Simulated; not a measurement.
## Stability checks on a candidate for Al₆NiPd₅

The cell was found from a structure generator's guess, not taken from experiment.

Computed with DFT PBE, scalar-relativistic, plane waves, PAW. Plane waves to 420 eV, a 10×10×4 mesh through Γ for the 12-atom cell and 0.10 eV Gaussian smearing; no spin polarisation.

```
Al Ni Pd
1.0
     4.29731    0.00000    0.00000
     0.00000    4.29731    0.00000
     0.00000    0.00000    9.21502
Al Ni Pd
6 1 5
Direct
  0.00000 0.50000 0.65923
  0.00000 0.50000 0.00000
  0.00000 0.50000 0.34077
  0.50000 0.00000 0.65923
  0.50000 0.00000 0.00000
  0.50000 0.00000 0.34077
  0.00000 0.00000 0.50000
  0.00000 0.00000 0.82768
  0.00000 0.00000 0.17232
  0.50000 0.50000 0.83236
  0.50000 0.50000 0.16764
  0.50000 0.50000 0.50000
```

The zero of energy is the elements' standard structures at the same level; no fitted shifts are applied.

Question: These tests were run: energy against the elements; phonons on a 2×2×1 q mesh. What do they show?

Answer:

| test | result |
| --- | --- |
| energy against the elements | −0.81 eV/atom |
| phonons on a 2×2×1 q mesh | no imaginary mode on the mesh |

It fails none of these tests. Other phases of the system weren't compared here, so this isn't yet thermodynamic stability.

Trial moments died out on the coarse mesh, so the last step has no spin; another magnetic start might hold. The run for the phonons used a 10×10×4 k mesh and Fermi–Dirac smearing of 0.15 eV.

Wall-clock times, where recorded: PBE single point (12 atoms), 28 s; PBE cell relaxation (3 runs, 12 atoms), 1.8 to 2.4 min each; PBE phonon run, 69 min. They ran on 4 threads of Intel Xeon at 2.5 GHz (Skylake/Cascade Lake). The times give a sense of scale, and aren't a controlled comparison. The hosts were shared, and the program was a development build.
